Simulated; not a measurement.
Level of theory: DFT PBE, scalar-relativistic, plane waves, PAW. All cells share a 420 eV cutoff and Γ-centred k meshes spaced at most about 0.3 Å⁻¹ (about 0.25 or finer for metals, 2π included). No spin polarisation.

All energies are static (0 K, no zero-point motion).

Compare these two cells of Y2NbC3, each relaxed at this level.

1.

```yaml
crystal:
  lattice:
    - [3.70641, 0.00000, 0.00000]
    - [-1.85321, 3.20985, 0.00000]
    - [0.00000, 0.00000, 9.09274]
  atoms:
    - { symbol: Y, position: [0.00000, 0.00000, 0.25655] }
    - { symbol: Y, position: [0.66667, 0.33333, 0.90523] }
    - { symbol: Nb, position: [0.33333, 0.66667, 0.57347] }
    - { symbol: C, position: [0.00000, 0.00000, 0.99846] }
    - { symbol: C, position: [0.33333, 0.66667, 0.36153] }
    - { symbol: C, position: [0.66667, 0.33333, 0.62489] }
```

2.

```yaml
crystal:
  lattice:
    - [3.38001, 0.00000, 0.00000]
    - [-1.69001, 2.92718, 0.00000]
    - [0.00000, 0.00000, 8.60880]
  atoms:
    - { symbol: Y, position: [0.33333, 0.66667, 0.17651] }
    - { symbol: Y, position: [0.66667, 0.33333, 0.82349] }
    - { symbol: Nb, position: [0.00000, 0.00000, 0.50000] }
    - { symbol: C, position: [0.00000, 0.00000, 0.00000] }
    - { symbol: C, position: [0.66667, 0.33333, 0.36044] }
    - { symbol: C, position: [0.33333, 0.66667, 0.63956] }
```

**Question.** Which would you expect to be lower, and how large is the difference?

**Answer.** Cell 2 is lower, by 0.45 eV/atom. Cell 1 has Y and Nb ordered on zinc blende sites, space group P3m1 (No. 156), 18.0 Å³/atom and no gap on its mesh; cell 2 has Y and Nb ordered on rock salt sites, space group P-3m1 (No. 164), 14.2 Å³/atom and no gap. Counting C atoms around Nb and Y (those within 1.25 times the shortest such distance or 1.15 times the sum of covalent radii; a plus sign parts nearer from farther groups; a slash parts the counts of unlike sites), cell 1 has Y 3+1/4, Nb 1+3 and cell 2 has Y 6, Nb 6. The denser one is the lower, and pressure would at first widen the difference. Origin: cell 1, invented; cell 2, invented, then shaken at random and relaxed again. Shaken at random and relaxed again, cell 1 falls into cell 2, 0.45 eV/atom lower, so it is a saddle point or a shallow minimum.

Cells without such a test can be saddle points.
